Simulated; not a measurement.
Computed with DFT PBE, scalar-relativistic, plane waves, PAW. All cells share a 420 eV cutoff and Γ-centred k meshes spaced at most about 0.3 Å⁻¹ (about 0.25 or finer for metals, 2π included). Cells run with spin keep no moment; the others have no spin polarisation.

Temperature and zero-point effects are left out.

Question: Order these relaxed structures of ZnCu2Br3 by energy, lowest first, with the energy over the lowest of them.
A.

```xyz
6
Lattice="6.4082 0.0000 0.0000 -3.2041 5.5496 0.0000 0.0000 0.0000 4.7392" Properties=species:S:1:pos:R:3 pbc="T T T"
Zn    0.0000    0.0000    2.3696
Cu    0.0000    3.6997    0.0000
Cu    3.2041    1.8499    0.0000
Br    0.0000    3.6997    2.3696
Br    3.2041    1.8499    2.3696
Br    0.0000    0.0000    0.0000
```

B.

```xyz
6
Lattice="6.9902 0.0000 0.0000 -3.4951 6.0537 0.0000 0.0000 0.0000 4.0579" Properties=species:S:1:pos:R:3 pbc="T T T"
Zn    0.0000    0.0000    2.0290
Cu    0.0000    4.0358    0.0000
Cu    3.4951    2.0179    0.0000
Br    4.7494    0.0000    0.0000
Br   -2.3747    4.1131    0.0000
Br    1.1204    1.9405    0.0000
```

C.

```xyz
6
Lattice="3.8850 0.0000 0.0000 -1.9425 3.3645 0.0000 0.0000 0.0000 9.7652" Properties=species:S:1:pos:R:3 pbc="T T T"
Zn    0.0000    0.0000    0.0000
Cu    0.0000    2.2430    6.4654
Cu    1.9425    1.1215    3.2998
Br    0.0000    0.0000    4.8826
Br    0.0000    2.2430    1.8684
Br    1.9425    1.1215    7.8969
```

Answer: B (0 meV/atom), C (44 meV/atom), A (156 meV/atom). Forms: B P-62m; C P-3m1; A P6/mmm. Counting Br atoms around Cu and Zn (those within 1.25 times the shortest such distance or 1.15 times the sum of covalent radii; the shortest distance is added where it is long for a bond): B has Zn 6 from 3.0 Å, Cu 3; C has Zn 6 from 2.9 Å, Cu 6; A has Zn 2, Cu 2. All come from invented guesses.

Weakly bound directions are ill-defined at this level, which has no dispersion term (P6/mmm), and this can change margins and order among such cells. In such compounds of Cu a zero gap at this level may well be an artefact, since no Hubbard U is applied. In P-3m1, P6/mmm an odd number of electrons in the primitive cell allows no gap without spin; a larger cell or a magnetic state could open one. A magnetic state wasn't ruled out in cells without spin, among them P-3m1, P6/mmm. Cells relaxed within their symmetry can be saddle points. Some candidate types were left out of the draw beforehand, so a known form may be missing.
